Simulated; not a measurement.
Level of theory: DFT PBE, scalar-relativistic, plane waves, PAW. All cells share a 420 eV cutoff and Γ-centred k meshes spaced at most about 0.3 Å⁻¹ (about 0.25 or finer for metals, 2π included). No spin polarisation.

All energies are static (0 K, no zero-point motion).

Question: Which of these relaxed structures of Sn4F is the lowest in energy?
1.

Space group F-43m (No. 216). a = 9.981 Å, b = 9.981 Å, c = 9.981 Å, α = 90.00°, β = 90.00°, γ = 90.00°
```csv
atom,site,symmetry,x,y,z
Sn,16e,.3m,0.1381,0.3619,0.3619
F,4a,-43m,0.0000,0.0000,0.0000
```

2.

Space group Im-3m (No. 229). a = 6.375 Å, b = 6.375 Å, c = 6.375 Å, α = 90.00°, β = 90.00°, γ = 90.00°
| atom | site | symmetry | x | y | z |
| --- | --- | --- | --- | --- | --- |
| Sn | 8c | .-3m | 0.2500 | 0.2500 | 0.7500 |
| F | 2a | m-3m | 0.0000 | 0.0000 | 0.0000 |

3.

Space group P4/mmm (No. 123). a = 5.015 Å, b = 5.015 Å, c = 6.726 Å, α = 90.00°, β = 90.00°, γ = 90.00°
```csv
atom,site,symmetry,x,y,z
Sn,2f,mmm.,0.0000,0.5000,0.0000
Sn,2g,4mm,0.0000,0.0000,0.2730
F,1c,4/mmm,0.5000,0.5000,0.0000
```

4.

Space group P-6m2 (No. 187). a = 4.756 Å, b = 4.756 Å, c = 8.892 Å, α = 90.00°, β = 90.00°, γ = 120.00°
| atom | site | symmetry | x | y | z |
| --- | --- | --- | --- | --- | --- |
| Sn | 2g | 3m. | 0.0000 | 0.0000 | 0.1595 |
| Sn | 1d | -6m2 | 0.3333 | 0.6667 | 0.5000 |
| Sn | 1b | -6m2 | 0.0000 | 0.0000 | 0.5000 |
| F | 1e | -6m2 | 0.6667 | 0.3333 | 0.0000 |

Answer: 3. The next of these, cell 2, lies 112 meV/atom higher. Counting Sn atoms around F (those within 1.25 times the shortest such distance or 1.15 times the sum of covalent radii, 1.27 where that leaves under three; the shortest distance is added where it exceeds 1.18 times the sum of covalent radii): cell 3 has F 4 from 2.5 Å; cell 2 has F 8 from 2.8 Å; cell 4 has F 6 from 3.1 Å; cell 1 has F 4 from 2.4 Å. All come from invented guesses. The lowest form computed isn't among them: it has space group P2_1/c (No. 14), 25.9 Å³/atom and lies 58 meV/atom below the best shown.

Cells relaxed within their symmetry can be saddle points. Some structure types and database cells were kept out of the candidates from the start, so a known form may be missing.
